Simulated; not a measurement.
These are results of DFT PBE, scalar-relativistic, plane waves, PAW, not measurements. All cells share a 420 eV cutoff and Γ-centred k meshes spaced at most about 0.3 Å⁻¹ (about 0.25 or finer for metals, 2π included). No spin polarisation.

All energies are static (0 K, no zero-point motion).

Question: Which of these relaxed structures of SiAs5 is the lowest in energy?
A.

```xyz
6
Lattice="5.3302 0.0000 0.0000 -2.6651 4.6161 0.0000 0.0000 0.0000 5.1174" Properties=species:S:1:pos:R:3 pbc="T T T"
Si    0.0000    0.0000    0.0000
As    2.6651    0.0000    2.5587
As    1.3325    2.3080    2.5587
As   -1.3325    2.3080    2.5587
As    0.0000    3.0774    0.0000
As    2.6651    1.5387    0.0000
```

B.

```xyz
6
Lattice="5.2448 0.0000 0.0000 -2.6224 4.5422 0.0000 0.0000 0.0000 5.2002" Properties=species:S:1:pos:R:3 pbc="T T T"
Si    0.0000    0.0000    2.6001
As    0.0000    3.0281    2.6001
As   -1.3593    3.8129    0.0000
As    0.0000    1.4585    0.0000
As    1.3593    3.8129    0.0000
As    2.6224    1.5141    2.6001
```

C.

```xyz
6
Lattice="5.5392 0.0000 0.0000 0.0000 5.5392 0.0000 0.0000 0.0000 5.5392" Properties=species:S:1:pos:R:3 pbc="T T T"
Si    2.7696    2.7696    2.7696
As    4.1150    4.1150    4.1150
As    1.4242    1.4242    4.1150
As    1.4242    4.1150    1.4242
As    4.1150    1.4242    1.4242
As    0.0000    0.0000    0.0000
```

D.

```xyz
6
Lattice="5.1336 0.0000 0.0000 -2.5668 4.4459 0.0000 0.0000 0.0000 5.0963" Properties=species:S:1:pos:R:3 pbc="T T T"
Si    0.0000    0.0000    2.5481
As    3.6470    0.0000    0.0000
As   -1.8235    3.1584    0.0000
As    0.7433    1.2875    0.0000
As    0.0000    2.9639    2.5481
As    2.5668    1.4820    2.5481
```

E.

```xyz
6
Lattice="0.0000 3.9121 3.9121 3.9121 0.0000 3.9121 3.9121 3.9121 0.0000" Properties=species:S:1:pos:R:3 pbc="T T T"
Si    5.8682    5.8682    5.8682
As    0.9826    2.9295    2.9295
As    2.9295    0.9826    2.9295
As    2.9295    2.9295    0.9826
As    0.9826    0.9826    0.9826
As    3.9121    3.9121    3.9121
```

Answer: D. The next of these, B, lies 141 meV/atom higher. Forms: D P-62m; B P-6m2; A P6/mmm; E F-43m; C P-43m. Counting As atoms around Si (those within 1.25 times the shortest such distance or 1.15 times the sum of covalent radii; a plus sign parts nearer from farther groups; the shortest distance is added where it exceeds 1.18 times the sum of covalent radii): D has Si 12 from 3.0 Å; B has Si 12 from 3.0 Å; A has Si 6+12 from 3.1 Å; E has Si 16 from 3.2 Å; C has Si 4. D holds As–As units of three or more atoms (shortest 2.57 Å); B holds As–As units of three or more atoms (shortest 2.53 Å); C holds As–As units of three or more atoms (shortest 2.47 Å) (bonds between like non-metal atoms; other contacts aren't counted). All come from invented guesses. Even the lowest of the cells shown lies +0.50 eV/atom against the elements.

The k mesh leaves some 4 meV/atom of noise in the energy of each metallic cell. In P-62m, P-6m2, P6/mmm, F-43m, P-43m an odd number of electrons in the primitive cell allows no gap without spin; a larger cell or a magnetic state could open one. Cells relaxed within their symmetry can be saddle points. Some structure types and database cells were kept out of the candidates from the start, so a known form may be missing.
